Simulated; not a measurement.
# SiTe2: LAPW beside PAW

Aim: solve SiTe2 at one geometry with full-potential LAPW, frozen-core PAW and all-electron PAW on datasets made for the crystal, and see where they agree.

Program: an electronic-structure code. Level of theory: DFT PBE, scalar-relativistic. These are calculated values, not measurements.

1 further run of the same task is left out (set aside as unsound or not needed).

### Step 1. The starting structure

The structure is cubic, space group Fm-3m (No. 225). The conventional cell has a = 6.947 Å, b = 6.947 Å, c = 6.947 Å, α = 90.00°, β = 90.00°, γ = 90.00°. Around Si (site symmetry m-3m) lie 8 Te at 3.01 Å. Around Te (site symmetry -43m) lie 4 Si at 3.01 Å.

As a file:

```
CELL_PARAMETERS angstrom
0.00000 3.47353 3.47353
3.47353 0.00000 3.47353
3.47353 3.47353 0.00000
ATOMIC_POSITIONS crystal
Si 0.00000 0.00000 0.00000
Te 0.25000 0.25000 0.25000
Te 0.75000 0.75000 0.75000
```

The cell was relaxed by PAW from a hypothetical start (fluorite type); it needn't be the stable phase of this composition.

Atoms are numbered in the order of the input: Si1, Te2, Te3.

### Step 2. Full-potential LAPW

input.yaml reads:

```yaml
crystal:
  lattice:
    - [0.0, 3.473532693, 3.473532693]
    - [3.473532693, 0.0, 3.473532693]
    - [3.473532693, 3.473532693, 0.0]
  atoms:
    - { symbol: Si, position: [0.0, 0.0, 0.0] }
    - { symbol: Te, position: [0.25, 0.25, 0.25] }
    - { symbol: Te, position: [0.75, 0.75, 0.75] }
kpoints:
  mp_grid: { grid: [10, 10, 10] }
  band_path:
    path:
      - [0.0, 0.0, 0.0]
      - [0.5, 0.0, 0.5]
      - [0.625, 0.25, 0.625]
      - [0.375, 0.375, 0.75]
      - [0.0, 0.0, 0.0]
      - [0.5, 0.5, 0.5]
      - [0.5, 0.25, 0.75]
      - [0.5, 0.0, 0.5]
    npoints: 8
scf:
  occupations: { method: fermi_dirac, width: 0.05 }
hamiltonian:
  xc: pbe
  pseudopotentials: { kind: all_electron, lapw: { basis_error: 0.001 } }
output:
  forces: true
  stress: true
  eigenvalues: true
  populations: true
  dos: { projected: true, de: 0.2, e_range: [-14, 8] }
```

### Step 3. Frozen-core PAW

Changes to input.yaml since step 2:

```diff
@@ -26,3 +26,3 @@
   xc: pbe
-  pseudopotentials: { kind: all_electron, lapw: { basis_error: 0.001 } }
+  pseudopotentials: { kind: paw }
 output:
@@ -31,3 +31,5 @@
   eigenvalues: true
+  efg: { contact_densities: true }
   populations: true
+  bader: true
   dos: { projected: true, de: 0.2, e_range: [-14, 8] }
```

### Step 4. All-electron PAW on datasets made for the crystal

Changes to input.yaml since step 3:

```diff
@@ -26,3 +26,3 @@
   xc: pbe
-  pseudopotentials: { kind: paw }
+  pseudopotentials: { kind: all_electron, datasets: crystal }
 output:
@@ -32,4 +32 @@
   efg: { contact_densities: true }
-  populations: true
-  bader: true
-  dos: { projected: true, de: 0.2, e_range: [-14, 8] }
```

(Steps that only read results are left out.)

Before running it: what results should come out? Wanted: pressure; gap; Bader charges.

**Answer**, as computed:

| quantity | value |
| --- | --- |
| pressure | LAPW 0.03, PAW 0.02, crystal datasets 0.03 GPa |
| gap (LAPW) | none |
| Bader charges (PAW) | Si1 +0.32, Te2 -0.16 e |

What this shows: The pressure is within half a GPa of zero, so the volume is close to equilibrium at this level. There is no gap at this level; the crystal is a metal here. Te 5p carries the largest share, 80 %, of the projected states within 0.3 eV of the Fermi level. The projection holds only the free atom's occupied shells (Si 3s, Si 3p, Te 5s, Te 5p in this range). In pressure, PAW differs from LAPW by -0.01 GPa. Spin-orbit coupling is left out, though the cell holds Te; in elements this heavy it can shift bands and gaps by tenths of an eV.

Cost: 3 timed runs behind this (inputs of 3 atoms) took 12 to 23 s of wall time each, on one thread (processor not recorded). The program was a development build.
